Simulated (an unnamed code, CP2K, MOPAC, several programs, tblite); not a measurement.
# Many methods on one cell: ZnSnP2 (ordering on zincblende)

ZnSnP2 as one 8-atom ordering (P-4m2) on the zincblende lattice, relaxed with r2SCAN in the unnamed code, was computed with several methods. Space group P-4m2 (No. 115), tetragonal; conventional cell a = 4.051 Å, c = 11.210 Å, 23.00 Å³ an atom. Zn is surrounded by 4 P at 2.33–2.45 Å; P is surrounded by 4 Zn at 2.33 Å; P is surrounded by 2 Zn at 2.45 Å and 2 Sn at 2.49 Å; Sn is surrounded by 4 P at 2.49–2.59 Å; P is surrounded by 4 Sn at 2.59 Å. The calculation is spin-unpolarised, and the structure need not be a phase that has been made.

```cif
data_structure
_symmetry_space_group_name_H-M 'P-4m2'
_symmetry_Int_Tables_number 115
_cell_length_a 4.0514
_cell_length_b 4.0514
_cell_length_c 11.2097
_cell_angle_alpha 90.000
_cell_angle_beta 90.000
_cell_angle_gamma 90.000
_cell_volume 184.00
loop_
_atom_site_label
_atom_site_type_symbol
_atom_site_symmetry_multiplicity
_atom_site_Wyckoff_symbol
_atom_site_fract_x
_atom_site_fract_y
_atom_site_fract_z
_atom_site_occupancy
Zn1 Zn 2 g 0.50000 0.00000 0.89771 1
P1 P 1 b 0.50000 0.50000 0.00000 1
P2 P 2 e 0.00000 0.00000 0.22550 1
Sn1 Sn 2 g 0.50000 0.00000 0.35534 1
P3 P 1 c 0.50000 0.50000 0.50000 1
```

Gaps and times are for a single point on this cell; volume and bulk modulus come from each method's own relaxation or energy curve at fixed shape, which is too stiff where a cell has free coordinates or axes. Times are rough, from shared hosts (Arm Neoverse V2), and each method has its own mesh and cell size. A double dagger marks a value from a curve with shape and coordinates held. A star marks a curve whose lowest point is an end point. PM6 (MOPAC), PM7 (MOPAC), GFN1-xTB (tblite), GFN2-xTB (tblite) treat a cluster of cells at its zone centre, which samples few k points: where these miss a band edge, the gap comes out too large for that reason alone. Gaps from k meshes are read at a limited set of points (mesh, symmetry points, PBE's band edges), so each method's own least gap may be somewhat smaller. xTB and the PM methods were fitted mostly to molecules, and can miss a solid's gap by electronvolts. Minimal bases can be far off for gaps. d marks a direct gap, i an indirect one (no mark: not told apart), a dash a value that wasn't computed or didn't pass its checks.

| method | kind | gap (eV) | own volume (Å³/atom) | bulk modulus (GPa) | atoms computed | processor time |
| --- | --- | --- | --- | --- | --- | --- |
| GFN1-xTB (tblite) | tight binding | 0 | – | – | 32 | – |
| PM7 (MOPAC) | semi-empirical | 4.31 | – | – | 32 | – |
| GFN2-xTB (tblite) | tight binding | 0 | – | – | 32 | – |
| light PBE (260 eV, its own mesh) | light plane-wave | 0.08 d | – | – | 8 | 3.8 s |
| PM6 (MOPAC) | semi-empirical | 3.19 | – | – | 32 | – |
| PBE/SZV (CP2K) | small basis | 0 | 25.41*‡ | – | 8 | – |
| PBE | semilocal | 0.04 d | 23.69 | 61‡ | 8 | 26 s |
| PBE/DZVP (CP2K) | small basis | 0.04 d | 24.01‡ | 60‡ | 8 | – |
| r2SCAN | semilocal | 0.28 i | 23.00 | 70‡ | 8 | 45 s |

Against r2SCAN (0.28 eV) the nearest gap at the points sampled is that of light PBE (260 eV, its own mesh) (-0.20 eV) and the farthest that of PM7 (MOPAC) (+4.03 eV). r2SCAN is only a yardstick of convenience: semilocal gaps usually lie below measured ones, which GLLB-SC and hybrids aim to mend.

Volumes against r2SCAN's: PBE +3.0 %.

Spin-orbit coupling is left out.
